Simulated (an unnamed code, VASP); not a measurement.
# BP in VASP and in the unnamed code

```
B P
1.0
     3.20598    0.00000    0.00000
    -1.60299    2.77646    0.00000
     0.00000    0.00000   28.00000
B P
1 1
Direct
  0.33333 0.66667 0.50001
  0.66667 0.33333 0.49999
```

The cell was built by a generator and needn't be a form met in nature.

Alike in both runs: functional PBE; dispersion D3(BJ); k mesh 9 × 9 × 1; occupations gaussian, width 0.1 eV; no spin polarisation.

The unnamed code relaxed the structure, and its values are those at the end. VASP's run is a single point on that final structure, the one shown.

|  | VASP | unnamed code |
| --- | --- | --- |
| version | VASP 6.6.1 | unnamed code |
| potentials or method | VASP PAW PBE potentials, release 64 (B, P) | scalar-relativistic, plane waves, PAW |
| plane-wave cutoff (eV) | 520 | 420 |
| valence electrons in the cell | 8 | 8 |

|  | VASP | unnamed code | unnamed code less VASP |
| --- | --- | --- | --- |
| gap on the k mesh at the Fermi level (eV) | 0.90 | 0.89 | -0.011 |
| least direct gap on the mesh (eV) | 0.90 | 0.89 | -0.011 |

Expect the measured gap to be larger: semilocal functionals such as PBE lack the derivative discontinuity.
